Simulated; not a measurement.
# VO under compression and expansion

```xyz
2
Lattice="0.0000 2.1227 2.1227 2.1227 0.0000 2.1227 2.1227 2.1227 0.0000" Properties=species:S:1:pos:R:3 pbc="T T T"
V     0.0000    0.0000    0.0000
O     2.1227    2.1227    2.1227
```

The structure comes from a relaxation in the same program, started in the rocksalt type, and has space group Fm-3m. Whether it is a known phase or the ground state wasn't checked.

Semilocal functionals without U often leave such compounds metallic or with too small a gap, and the real magnetic order may differ.

Other magnetic orders may lie lower; this is the state that the run reached.

All numbers are computed: DFT, PBE, all-electron LAPW, scalar-relativistic; DFT, PBE, PAW with the program's default frozen-core files, scalar-relativistic.

For LAPW: a Γ-centred 13×13×13 k mesh, Fermi–Dirac smearing of 0.03 eV, basis error target 0.5 meV/atom, spin-polarised from start moments V1 1.5 μB. PAW takes a cutoff of 420 eV at this cell. The runs share mesh, smearing and spin set-up. Plane-wave (PAW) pressures include the program's estimate of the Pulay term.

The cell above is scaled evenly, with fractional coordinates and shape held.

```tsv
V/V(cell)	V (Å³/atom)	P, LAPW (GPa)	P, PAW (GPa)	moment, LAPW (μB)
0.9405	8.996	9.57	9.50	1.23
0.9700	9.278	?	?	?
1.0000	9.565	0.08	-0.03	1.78
1.0300	9.852	-2.81	-3.05	2.04
1.0600	10.139	-6.69	-7.04	2.16
```

Question: Fill in the row V/V(cell) = 0.9700.

Answer: P, LAPW (GPa) = 3.58, P, PAW (GPa) = 3.49, moment, LAPW (μB) = 1.44.

Cost: 10 timed runs behind this (inputs of 2 atoms) took 6.9 s to 2.8 min of wall time each (median 33 s), on one thread (processor not recorded). The program was a development build.
